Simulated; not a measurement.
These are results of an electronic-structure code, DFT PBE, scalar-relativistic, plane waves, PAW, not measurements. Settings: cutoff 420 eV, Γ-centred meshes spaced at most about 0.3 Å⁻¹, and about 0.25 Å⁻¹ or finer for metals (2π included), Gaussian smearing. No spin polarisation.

Temperature and zero-point effects are left out.

Two relaxed structures of MgCd₃O:

A.

```
CELL_PARAMETERS angstrom
7.48623 0.00000 0.00000
-3.74312 6.48327 0.00000
0.00000 0.00000 4.67618
ATOMIC_POSITIONS crystal
Mg 0.00000 0.00000 0.50000
Mg 0.00000 0.00000 0.00000
Cd 0.79441 0.58881 0.75000
Cd 0.20559 0.79441 0.25000
Cd 0.58881 0.79441 0.25000
Cd 0.41119 0.20559 0.75000
Cd 0.20559 0.41119 0.25000
Cd 0.79441 0.20559 0.75000
O 0.66667 0.33333 0.25000
O 0.33333 0.66667 0.75000
```

B.

```
CELL_PARAMETERS angstrom
4.70116 0.00000 0.00000
0.00000 4.70116 0.00000
0.00000 0.00000 4.70116
ATOMIC_POSITIONS crystal
Mg 0.00000 0.00000 0.00000
Cd 0.00000 0.50000 0.50000
Cd 0.50000 0.00000 0.50000
Cd 0.50000 0.50000 0.00000
O 0.50000 0.50000 0.50000
```

Question: Which form is favoured at zero pressure, and by what margin per atom?

Answer: B is lower, by 0.37 eV/atom. A has space group P6_3/mmc (No. 194), 22.7 Å³/atom and no gap on its mesh; B has the antiperovskite type, space group Pm-3m (No. 221), 20.8 Å³/atom and no gap. Counting Cd or Mg atoms around O (for each partner element, those within 1.25 times its shortest distance or 1.15 times the sum of covalent radii, where it is the nearest in units of that sum or under 1.3; the shortest distance is added where it exceeds 1.18 times the sum of covalent radii), A has O 6 from 2.9 Å and B has O 6. The denser one is the lower, and pressure would at first widen the difference. Both come from invented guesses. The lowest form computed isn't among them: it has space group P4mm (No. 99), 20.5 Å³/atom and lies 83 meV/atom below the best shown.

Cells relaxed within their symmetry can be saddle points. Some structure types and database cells were kept out of the candidates from the start, so a known form may be missing.
